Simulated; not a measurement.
An input:

```yaml
crystal:
  lattice:
    - [-3.2683633404, 3.2655290289, 1.3235339028]
    - [3.2655290289, -3.2683633404, 1.3235339028]
    - [1.6616487507, 1.6616487507, -1.3287249495]
  atoms:
    - { symbol: Pd, position: [0.9999420576, 5.79424e-05, 1.0], spin: 0.5, spin_axis: [0, 0, 1] }
    - { symbol: Pd, position: [0.7500579424, 0.2499420576, 0.5], spin: 0.5, spin_axis: [0, 0, 1] }
hamiltonian:
  xc: lda
  pseudopotentials:
    kind: paw_fr
    paw:
      Pd: "pseudopotentials/Pd.paw"
basis:
  ecutwfc: 420
  fft_grid_basis: typed
kpoints:
  mp_grid: { grid: [14, 14, 13], shift: [0, 0, 0] }
magnetization:
  noncollinear: true
  spin_orbit: true
scf:
  occupations: { method: fermi_dirac, width: 0.05 }
output:
  write_density: true
  write_potential: true
  elf: true
  volumetric_format: npy
```

Terminal output

```
Warning: the record states the generating functional pbe (its physics header spells it `PBE`), which answers neither for hamiltonian.xc's functional nor for the lda family's — results may be inconsistent (PPs are generated against a specific XC)
Engine: dft, x86_64-unknown-linux-gnu
Pseudopotentials: kind: paw_fr
Pseudopotential: Pd, paw_fr, valence charge 18, recommended cutoff 420 eV (normal) 
Functional definition: SPW92
  exchange = slater_x
  correlation = pw_c
Crystal: 2 atoms, lattice volume = 28.715 Å³
Basis set: ecut = 420 eV, 569 PW (Γ)
Bands: 44, of which v1, the nominal top of the filled ones, is band 36 counted from 1 (35 counted from 0)
Symmetry: 2 space group operations + 2 with time reversal
Magnetic group: BNS 15.89 (UNI 96), of the structure as read, at distance tolerance 3.1e-5 Å
k-points: 687 of 2548 (time reversal used)
Projection manifold: j_resolved (fully-relativistic pseudo-atomic orbitals)
Non-local potential: Pd, projectors of the file, l = 0: 2, l = 1: 4, l = 2: 4, l = 3: 2
PAW form: soft (Blöchl's): semilocal exchange-correlation on the pseudo side does not see the compensation charge
PAW frozen core: Pd, regenerated for the run's functional, and the local potential with it (the file was generated under x = pbe(κ = 0.804, μ = 0.2195149727645171), c = pbe(β = 0.06672455060314922))
PAW one-centre angular grid: Pd, 590 points (default); XC on 64 Gauss nodes
Initial density: superposition of atomic densities (chi_scale 0.1, normalization cell)
Starting moments: Σ|m| = 1 μB on 2 of 2 sites
Initial wavefunctions: pseudopotential atomic-orbital guess
Functional: x = slater, c = lda
SCF iter   1: F=—  HF=-13695.425615 eV  |F-HF|=—  |Δ(HF+E_count)|=         —  Δρ=1.73e-1  dr2=8.33e0  dr2_m=8.61e-2  ethr=3.10e-3  |M|=5.12e-1 ∫|m|=5.24e-1 μB  |m|>n=0.0e0 m-floor=0.0e0 τ_xc=2.4e-34  β_m=0.30  ⟨swp⟩=8.2  Hψ=150757  notcnv=0  defer=101
spin=Noncollinear: Kerker preconditioning applied to the charge; magnetization (m_x, m_y, m_z) channels mix plain (no charge-response kernel on spin).
SCF iter   2: F=—  HF=-13693.841755 eV  |F-HF|=—  |Δ(HF+E_count)|=    1.58e0  Δρ=1.02e-1  dr2=2.86e0  dr2_m=4.81e-2  ethr=3.10e-3  |M|=4.82e-1 ∫|m|=4.97e-1 μB  |m|>n=0.0e0 m-floor=0.0e0 τ_xc=6.9e-21  β_m=0.30  ⟨swp⟩=2.0  Hψ=52752  notcnv=0  defer=1260
SCF iter   3: F=—  HF=-13693.028157 eV  |F-HF|=—  |Δ(HF+E_count)|=   8.14e-1  Δρ=3.21e-2  dr2=1.10e-1  dr2_m=2.65e-2  ethr=3.10e-3  |M|=4.58e-1 ∫|m|=4.74e-1 μB  |m|>n=0.0e0 m-floor=0.0e0 τ_xc=1.0e-20  β_m=0.30  ⟨swp⟩=2.6  Hψ=53277  notcnv=0  defer=1266
SCF iter   4: F=—  HF=-13693.015784 eV  |F-HF|=—  |Δ(HF+E_count)|=   1.24e-2  Δρ=1.71e-2  dr2=1.51e-2  dr2_m=1.92e-2  ethr=3.07e-4  |M|=4.17e-1 ∫|m|=4.34e-1 μB  |m|>n=0.0e0 m-floor=0.0e0 τ_xc=1.3e-20  β_m=0.30  ⟨swp⟩=2.0  Hψ=61732  notcnv=0  defer=1467
SCF iter   5: F=—  HF=-13693.014809 eV  |F-HF|=—  |Δ(HF+E_count)|=   9.75e-4  Δρ=1.45e-2  dr2=1.16e-3  dr2_m=1.38e-2  ethr=4.20e-5  |M|=3.83e-1 ∫|m|=3.99e-1 μB  |m|>n=0.0e0 m-floor=0.0e0 τ_xc=1.4e-20  β_m=0.30  ⟨swp⟩=2.0  Hψ=45545  notcnv=0  defer=1467
SCF iter   6: F=—  HF=-13693.015746 eV  |F-HF|=—  |Δ(HF+E_count)|=   9.37e-4  Δρ=1.26e-2  dr2=6.89e-5  dr2_m=1.04e-2  ethr=3.24e-6  |M|=3.51e-1 ∫|m|=3.67e-1 μB  |m|>n=0.0e0 m-floor=0.0e0 τ_xc=1.4e-20  β_m=0.30  ⟨swp⟩=2.6  Hψ=45770  notcnv=0  defer=1467
...
SCF 1 converged in 19 iterations: F = -13693.022884 eV  dr2 = 1.03e-11
SCF converged after 19 iterations
Magnetization: |M| = 0.0000 μB,  M = (+0.0000, +0.0000, +0.0000) μB
Absolute magnetization: 0.0000 μB (∫|m|, with the PAW one-centre terms)
  site 0: m = (+0.0000, +0.0000, +0.0000) μB, |m| = 0.0000 μB  (R = 1.09 Å)
  site 1: m = (+0.0000, +0.0000, +0.0000) μB, |m| = 0.0000 μB  (R = 1.09 Å)
Free energy (F): -13693.022884 eV
Harris-Foulkes:  -13693.022884 eV  (|F-HF|=3.64e-12)
Internal energy: -13692.991609 eV  (E = F + TS)
E sigma→0 (E₀):  -13693.007246 eV
Entropy (-TS):   -0.031275 eV (-15.637 meV/atom)
Fermi energy:    20.240648 eV
--- Per-component energies (eV) ---
  E_band       = -262.942071
  E_kinetic    = 1028.690488
  E_local      = -3443.029894  (includes V_loc(G=0)·N_el)
  E_nonlocal   = 443.353395
  E_hartree    = 1397.352085
  E_xc         = -336.219707
  E_vxc        = -423.791148  (∫ρ·V_xc dr)
  E_paw        = -7248.194875  (= ΣΔE_a)
  E_vpaw       = -662.869538  (= ΣTr[D̂ρ^β])
  E_aug_tail   = 0.000415  (compensation charges beyond the density's cutoff)
  E_ewald      = -5536.312133
  E_core_change = 1.368619  (= ΣΔE_core)
  E_smearing   = -0.031275  (= −TS)
  E_closure    = 0.000000  (closes the sum)
  Σ components = -13693.022884   (vs F -13693.022884, Δ=0.00e0)
--- Band table (eV; the first three rows and the last of 687) ---
  k-point 0: bands = ["-63.8561", "-63.8561", "-63.7990", "-63.7990", "-32.7130", "-32.7130", "-32.5639", "-32.5639", "-28.2891", "-28.2891", "-28.0271", "-28.0271", "-27.9898", "-27.9898", "-27.9444", "-27.9444", "12.7318", "12.7318", "14.6297", "14.6297", "16.4523", "16.4523", "17.0088", "17.0088", "17.4294", "17.4294", "17.6722", "17.6722", "17.8407", "17.8407", "18.2724", "18.2724", "19.3430", "19.3430", "19.3573", "19.3573", "20.2274", "20.2274", "20.6084", "20.6085", "26.9043", "26.9043", "37.3680", "37.3680"]
  k-point 1: bands = ["-63.8524", "-63.8524", "-63.7970", "-63.7970", "-32.7173", "-32.7173", "-32.5732", "-32.5732", "-28.2896", "-28.2896", "-28.0415", "-28.0415", "-28.0074", "-28.0074", "-27.9502", "-27.9502", "12.9337", "12.9337", "14.7976", "14.7977", "16.4590", "16.4590", "16.9074", "16.9074", "17.4781", "17.4781", "17.7827", "17.7827", "17.8876", "17.8876", "18.1657", "18.1657", "19.0969", "19.0969", "19.3304", "19.3304", "19.4040", "19.4040", "21.8886", "21.8886", "26.8971", "26.8971", "37.2013", "37.2013"]
  k-point 2: bands = ["-63.8422", "-63.8422", "-63.7917", "-63.7917", "-32.7293", "-32.7293", "-32.5993", "-32.5993", "-28.2923", "-28.2923", "-28.0803", "-28.0803", "-28.0557", "-28.0557", "-27.9651", "-27.9651", "13.5043", "13.5043", "15.2465", "15.2465", "16.3975", "16.3975", "16.6392", "16.6392", "17.5395", "17.5395", "17.9363", "17.9363", "18.0068", "18.0068", "18.1547", "18.1547", "18.2379", "18.2379", "19.2940", "19.2940", "19.3763", "19.3763", "23.5111", "23.5111", "26.9002", "26.9002", "36.0701", "36.0701"]
  k-point 686: bands = ["-63.7791", "-63.7791", "-63.7791", "-63.7790", "-32.7622", "-32.7622", "-32.7622", "-32.7622", "-28.3653", "-28.3653", "-28.3628", "-28.3628", "-28.0750", "-28.0749", "-28.0724", "-28.0724", "14.5968", "14.5968", "14.5983", "14.5983", "15.5430", "15.5430", "15.5482", "15.5482", "18.8124", "18.8124", "18.8317", "18.8317", "20.1892", "20.1892", "20.2648", "20.2648", "20.4431", "20.4431", "20.5052", "20.5052", "21.8548", "21.8548", "21.8616", "21.8616", "29.2662", "29.2662", "29.2688", "29.2688"]
```

Time and hardware: the run behind this (2 atoms in its input) took 3.1 min of wall time on 2 threads of AMD EPYC 7R13 (Zen 3). The host was shared, so the time is rough. The program was a development build.
